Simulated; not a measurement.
# Al2InSb3: stable or not

The structure comes from a generated guess, relaxed at this level; another structure or a mixture of phases may lie lower.

Level of theory: DFT PBE, scalar-relativistic, plane waves, PAW. Plane waves to 420 eV, a 12×12×12 mesh through Γ for the 6-atom cell and 0.02 eV Gaussian smearing; no spin polarisation.

```cif
data_structure
_symmetry_space_group_name_H-M 'P 1'
_symmetry_Int_Tables_number 1
_cell_length_a 10.0685
_cell_length_b 10.0685
_cell_length_c 10.0685
_cell_angle_alpha 154.228
_cell_angle_beta 154.228
_cell_angle_gamma 36.768
_cell_volume 192.69
loop_
_atom_site_label
_atom_site_type_symbol
_atom_site_fract_x
_atom_site_fract_y
_atom_site_fract_z
_atom_site_occupancy
Al1 Al 0.66992 0.66992 0.00000 1
Al2 Al 0.33008 0.33008 0.00000 1
In1 In 0.00000 0.00000 0.00000 1
Sb1 Sb 0.59091 0.09090 0.50000 1
Sb2 Sb 0.25000 0.75000 0.50000 1
Sb3 Sb 0.90909 0.40909 0.50000 1
```

Energies over the elements count from the elements' standard structures at the same level, with no fitted energy shifts.

Question: These tests were run: energy against the elements; elastic tensor. What do they show?

Answer:

```
                       test                   result
energy against the elements           −0.148 eV/atom
             elastic tensor  least eigenvalue 18 GPa
```

It fails none of these tests. Whether a mixture of other phases lies lower isn't tested here. Phonons away from Γ weren't computed.

Spin–orbit coupling, which can matter for Sb, is left out. The run for the elastic tensor used a 12×12×12 k mesh.

Wall-clock times with 6 atoms in the input, where recorded: PBE single point, 2.8 s; PBE cell relaxation, 42 s; PBE elastic-constant run, 33 min. They ran on 4 threads of Intel Xeon 6975P-C (Granite Rapids). Launch command: `dft run input.yaml --threads 4 --pin off --max-ram 8192MiB --backend cpu --events-out ev --progress --plain --runs-dir out`. Each time covers all that its run computed. The hosts were shared, so the times are rough. The program was a development build.
